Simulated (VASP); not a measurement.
Input of a VASP 6.6.1 run:

File INCAR:

```
SYSTEM = GaN
PREC     = Accurate       ! precision mode
ENCUT    = 520            ! plane-wave cutoff, eV
EDIFF    = 1E-6           ! SCF threshold, eV
ISMEAR   = 0              ! smearing method
SIGMA    = 0.02           ! smearing width, eV
LREAL    = .False.        ! projectors in reciprocal space
LASPH    = .True.         ! aspherical terms in the spheres
NELM     = 100            ! most SCF steps
ALGO     = Fast           ! electronic algorithm
ISIF     = 2              ! what is computed and relaxed
LWAVE    = .False.        ! write WAVECAR
LCHARG   = .False.        ! write CHGCAR
LDIPOL   = .True.       
IDIPOL   = 3            
DIPOL    = 0.5 0.5 0.500
GGA      = PE             ! functional
IVDW     = 12             ! dispersion correction
NBANDS   = 26             ! bands
```

KPOINTS

```
regular mesh
0
Gamma
  12 12 1
  0 0 0
```

Contents of POSCAR:

```
GaN
1.0
    3.2066590652      0.0000000000      0.0000000000
   -1.6033295326      2.7770482118      0.0000000000
    0.0000000000      0.0000000000     32.6000000000
Ga N
2 2
Direct
    0.3333333333      0.6666666667      0.4536019144
    0.0000000000      0.0000000000      0.5468038942
    0.6666666667      0.3333333333      0.4524326651
    0.3333333333      0.6666666667      0.5471615263
```

Potentials or basis: VASP PAW PBE potentials, release 64 (Ga_d, N).

Launch:

```bash
$ cat potpaw_PBE.64/Ga_d/POTCAR potpaw_PBE.64/N/POTCAR > POTCAR
$ mpirun -np 1 vasp_std > vasp.out
```

Q: What does it give for the largest force?

A: 0.010 eV/Å.

Q: What does it give for the dispersion energy per atom?

A: -0.142 eV.

Forces on the atoms (eV/Å):
```
Ga   0.000  0.000 -0.010
Ga   0.000  0.000 -0.004
N    0.000  0.000  0.006
N    0.000  0.000  0.007
```

Time and hardware: the PBE+D3(BJ) single point behind this (4 atoms in its input) took 2.3 min on one MPI rank of Intel Xeon 6975P-C (Granite Rapids). The host was shared with other jobs.
